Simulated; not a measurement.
All cells: G0W0@PBE, full frequency by contour deformation, all-electron datasets in plane waves (scalar-relativistic, Gaussian nuclei); response cutoff 200 eV, empty bands to 200 eV, primitive cells on a 4×4×4 mesh, no spin-orbit coupling. Band edges are those of the mesh. The mesh is coarse, the sums aren't at the basis limit and many cells are compressed or hypothetical, so the values aren't those of the ambient crystals.

Task: Order these cells by the G0W0 gap between the Kohn-Sham band edges, smallest first.
A. Rb2O (Fm-3m), 3 atoms, 18.6 Å³ an atom
B. MgS (Fm-3m), 2 atoms, 17.2 Å³ an atom
C. ZrO₂ (Fm-3m), 3 atoms, 10.1 Å³ an atom
D. NaF (Fm-3m), 2 atoms, 11.9 Å³ an atom

Result: A (3.86 eV), B (4.28 eV), C (5.13 eV), D (10.94 eV).

Model cells at fixed atoms, which needn't be the relaxed known crystals.
